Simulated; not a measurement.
# BeBr2 (CdCl2 type) under strain

BeBr2 (CdCl2 type), relaxed with r2SCAN+rVV10 in a plane-wave code. Space group R-3m (No. 166), trigonal; conventional cell a = 3.486 Å, c = 18.339 Å, 21.44 Å³ an atom. Around Be lie 6 Br at 2.43 Å; around Br lie 3 Be at 2.43 Å.

The axes x, y and z are those of this cell:
```
Be Br
1.0
     1.74279    1.00620    6.11286
    -1.74279    1.00620    6.11286
     0.00000   -2.01240    6.11286
Be Br
1 2
Direct
  0.00000 0.00000 0.00000
  0.25883 0.25883 0.25883
  0.74117 0.74117 0.74117
```

Unstrained: The r2SCAN gap is indirect, 4.502 eV (k = (0.224, 0.352, 0.352) to F), below the direct gap of 4.931 eV at F. HSE06 gives an indirect gap of 5.022 eV, from k = (0.224, 0.352, 0.352) to F; the least direct gap is 5.472 eV at F. Meshes: r2SCAN 8×8×8, HSE06 6×6×6. Strains are changes of length per length. After each strain the atoms were relaxed again with r2SCAN+rVV10 within the symmetry that the strain leaves, so tilts or polar shifts that break it weren't tested; points keep the names that they have in the unstrained zone. These are computed values for a spin-unpolarised cell that may be hypothetical; none is a measurement.

Changes of the least gap in eV (an overlap counts as a negative gap):

| strain | volume change (%) | space group | r2SCAN | HSE06 |
| --- | --- | --- | --- | --- |
| epitaxial -5.89 % in the xy plane, free normal strain +1.83 % | -9.8 | R-3m | -0.361 | -0.356 |
| biaxial -5.87 % in x and y, z held | -11.4 | R-3m | -0.397 | -0.394 |

Epitaxial -5.89 % in the xy plane, free normal strain +1.83 %. HSE06: the gap goes from 5.022 to 4.666 eV (-0.356 eV); the edges go from (0.224, 0.352, 0.352) → F to (0.242, 0.336, 0.336) → F.

Biaxial -5.87 % in x and y, z held. HSE06: the gap goes from 5.022 to 4.628 eV (-0.394 eV); the edges go from (0.224, 0.352, 0.352) → F to (0.240, 0.336, 0.336) → F.

Spin-orbit coupling is left out.

Where an edge lies off the special points, it is a point of the mesh or the k point where a search put PBE's edge or least direct gap, reused for the other functionals, whose own edges may lie a little apart.

Coordinates of k points refer to the reciprocal vectors of the primitive cell of the runs.

Cost: 10 timed runs behind this (inputs of 3 atoms) needed 1.8 s to 1.9 min of wall time each (median 18 s), on 2 to 4 threads of Arm Neoverse N1 or Arm Neoverse V2. Of these: PBE band structure, 1.8 s on 2 threads; r2SCAN single point (3 runs), 4 to 4.5 s each on 2 to 4 threads; r2SCAN+rVV10 relaxation, 27 s on 2 threads; HSE06 single point (3 runs), 88 s to 1.9 min each on 2 to 4 threads. Launch command of the longest: `dft run input.yaml --threads 4 --pin off --max-ram 3686MiB --backend cpu --events-out ev --progress --plain --runs-dir out`. This isn't a like-for-like benchmark. The hosts were shared with other jobs. The program was a development build.
